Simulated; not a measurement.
Level of theory: DFT PBE, scalar-relativistic, plane waves, PAW. All cells share a 420 eV cutoff and Γ-centred k meshes spaced at most about 0.3 Å⁻¹ (about 0.25 or finer for metals, 2π included). No spin polarisation.

These are static total energies at zero pressure.

Problem. Which of these relaxed structures of TiAl2N3 is the lowest in energy?
A.

Space group P-3m1 (No. 164). a = 2.906 Å, b = 2.906 Å, c = 7.266 Å, α = 90.00°, β = 90.00°, γ = 120.00°
```csv
atom,site,symmetry,x,y,z
Ti,1b,-3m.,0.0000,0.0000,0.5000
Al,2d,3m.,0.6667,0.3333,0.8378
N,2d,3m.,0.3333,0.6667,0.6813
N,1a,-3m.,0.0000,0.0000,0.0000
```

B.

Space group P3m1 (No. 156). a = 3.150 Å, b = 3.150 Å, c = 7.827 Å, α = 90.00°, β = 90.00°, γ = 120.00°
```tsv
atom	site	symmetry	x	y	z
Ti	1a	3m.	0.0000	0.0000	0.3299
Al	1b	3m.	0.3333	0.6667	0.9970
Al	1c	3m.	0.6667	0.3333	0.6744
N	1a	3m.	0.0000	0.0000	0.0705
N	1c	3m.	0.6667	0.3333	0.4273
N	1b	3m.	0.3333	0.6667	0.7509
```

C.

Space group I4/mmm (No. 139). a = 2.915 Å, b = 2.915 Å, c = 12.616 Å, α = 90.00°, β = 90.00°, γ = 90.00°
```
atom  site  symmetry       x       y       z
  Ti    2a     4/mmm  0.0000  0.0000  0.0000
  Al    4e       4mm  0.5000  0.5000  0.1687
   N    2b     4/mmm  0.5000  0.5000  0.0000
   N    4e       4mm  0.5000  0.5000  0.3288
```

Solution. A. The next of these, B, lies 21 meV/atom higher. Counting N atoms around Al and Ti (those within 1.25 times the shortest such distance or 1.15 times the sum of covalent radii): A has Ti 6, Al 6; B has Ti 4, Al 4; C has Ti 6, Al 6. All come from invented guesses. Shaken at random and relaxed again, B came back.

For metals, differences of a few meV/atom aren't resolved. Cells without such a test can be saddle points. Some types were kept out of the candidates beforehand, so the set may lack a known form.
